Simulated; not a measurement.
What a trial cell of LaB₄ relaxes into

Method: DFT PBE, scalar-relativistic, plane waves, PAW. Cutoff 420 eV, Gaussian smearing, Γ-centred meshes. Cell and atoms relax first on a coarse mesh and then on a finer one. In between, the cell is made exact in the group found at 0.06 Å. In metals the finer mesh still leaves noise of several meV/atom or more. The steps can't lower the symmetry of their start. No spin polarisation.

Recipe of this trial structure of LaB₄: random cell by space group and Wyckoff sites (P6mm, No. 183). Its size is a rough estimate.

```yaml
crystal:
  lattice:
    - [3.68071, 0.00000, 0.00000]
    - [-1.84036, 3.18759, 0.00000]
    - [0.00000, 0.00000, 3.36853]
  atoms:
    - { symbol: La, position: [0.00000, 0.00000, 0.00963] }
    - { symbol: B, position: [0.50000, 0.00000, 0.08085] }
    - { symbol: B, position: [0.00000, 0.50000, 0.08085] }
    - { symbol: B, position: [0.50000, 0.50000, 0.08085] }
    - { symbol: B, position: [0.00000, 0.00000, 0.66872] }
```

Energies over the elements count from the elements' standard structures at the same level, with no fitted energy shifts.

Question: Where does the relaxation end?

Answer: The symmetry goes from P6mm (No. 183) to P6/mmm (No. 191). The volume per atom grows by 48.1 %, from 7.9 to 11.7 Å³. The shortest distance goes from 1.15 Å (La–B) to 1.80 Å (B–B). The energy falls by about 11.1 eV/atom (the start's value is from the coarse mesh). The end is written in a standard setting, so origin, axes and order of atoms can differ from the start's. Conventional cell: a = 3.592 Å, c = 5.237 Å. La has 2 B at 2.62 Å and 12 B at 3.18 Å; B on a site of symmetry mmm is surrounded by 6 B at 1.80 Å, 6 B at 3.11 Å and 4 La at 3.18 Å; B on a site of symmetry 6/mmm is surrounded by 6 B at 1.80 Å and 2 La at 2.62 Å.

```cif
data_structure
_symmetry_space_group_name_H-M 'P 1'
_symmetry_Int_Tables_number 1
_cell_length_a 3.5925
_cell_length_b 3.5925
_cell_length_c 5.2367
_cell_angle_alpha 90.000
_cell_angle_beta 90.000
_cell_angle_gamma 120.000
_cell_volume 58.53
loop_
_atom_site_label
_atom_site_type_symbol
_atom_site_fract_x
_atom_site_fract_y
_atom_site_fract_z
_atom_site_occupancy
La1 La 0.00000 0.00000 0.50000 1
B1 B 0.50000 0.00000 0.00000 1
B2 B 0.00000 0.50000 0.00000 1
B3 B 0.50000 0.50000 0.00000 1
B4 B 0.00000 0.00000 0.00000 1
```

Question: Give its energy and gap.

Answer: The energy over the elements is +0.39 eV/atom. The gap on the 12×12×8 mesh of the 5-atom cell is 0 eV (a metal).

The separate elements lie lower, so it is unstable against them.

The last run used Gaussian smearing of 0.10 eV. The cell is a metal run without spin; a magnetic state may lie lower. A structure relaxed within its symmetry needn't be a true minimum.

Wall times with 5 atoms in the input, where recorded: PBE single point, 28 s; PBE cell relaxation (2 runs), 55 s to 2.3 min each. They ran on one thread of Arm Neoverse N1. Launch command: `dft run input.yaml --threads 1 --pin off --max-ram 2560MiB --backend cpu --events-out ev --progress --plain --runs-dir out`. Each time covers all that its run computed. The hosts were shared, so the times are rough. The program was a development build.
